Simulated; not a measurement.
All numbers below come from DFT PBE, scalar-relativistic, plane waves, PAW. All cells share a 420 eV cutoff and Γ-centred k meshes spaced at most about 0.3 Å⁻¹ (about 0.25 or finer for metals, 2π included). No spin polarisation in the final relaxations.

These are static total energies at zero pressure.

Two relaxed structures of ZnSeS:

A.

```
CELL_PARAMETERS angstrom
3.72410 0.00000 0.00000
-1.86205 3.22517 0.00000
0.00000 0.00000 4.70230
ATOMIC_POSITIONS crystal
Zn 0.33333 0.66667 0.98141
Se 0.66667 0.33333 0.29583
S 0.00000 0.00000 0.72276
```

B.

```
CELL_PARAMETERS angstrom
3.93338 0.00000 0.00000
-0.06478 5.25627 0.00000
-0.00507 -2.29595 6.28171
ATOMIC_POSITIONS crystal
Zn 0.00077 0.33864 0.33254
Zn 0.50034 0.84196 0.82913
Se 0.49732 0.98587 0.25166
Se 0.99712 0.48683 0.75241
S 0.00226 0.17336 0.91703
S 0.50220 0.67335 0.41723
```

**Question.** Which would you expect to be lower, and how large is the difference?

**Answer.** B is lower, by 220 meV/atom. A has space group P3m1 (No. 156), 18.8 Å³/atom and no gap on its mesh; B has space group P1 (No. 1), 21.6 Å³/atom and no gap. Counting S or Se atoms around Zn (for each partner element, those within 1.25 times its shortest distance or 1.15 times the sum of covalent radii, where it is the nearest in units of that sum or under 1.3), A and B both have Zn 6. Both come from invented guesses. A third cell relaxed alike, in P1, lies 18 meV/atom below the lower of the two.

Weakly bound directions are ill-defined at this level, which has no dispersion term (P3m1), and this can change margins and order among such cells. A magnetic state wasn't ruled out in cells without spin, among them P3m1. Cells relaxed within their symmetry can be saddle points. The P1 cell of ZnSeS came from shaking the P3m1 one.

Timing: 3 of the runs behind this (PBE cell relaxation; inputs of 3 to 6 atoms) needed 42 s to 3.4 min of wall time each, on one thread of Intel Xeon Gold 6455B (Sapphire Rapids). Launch command: `dft run input.yaml --threads 1 --pin off --max-ram 2560MiB --backend cpu --events-out ev --progress --plain --runs-dir out`. The hosts were shared, and the program was a development build.
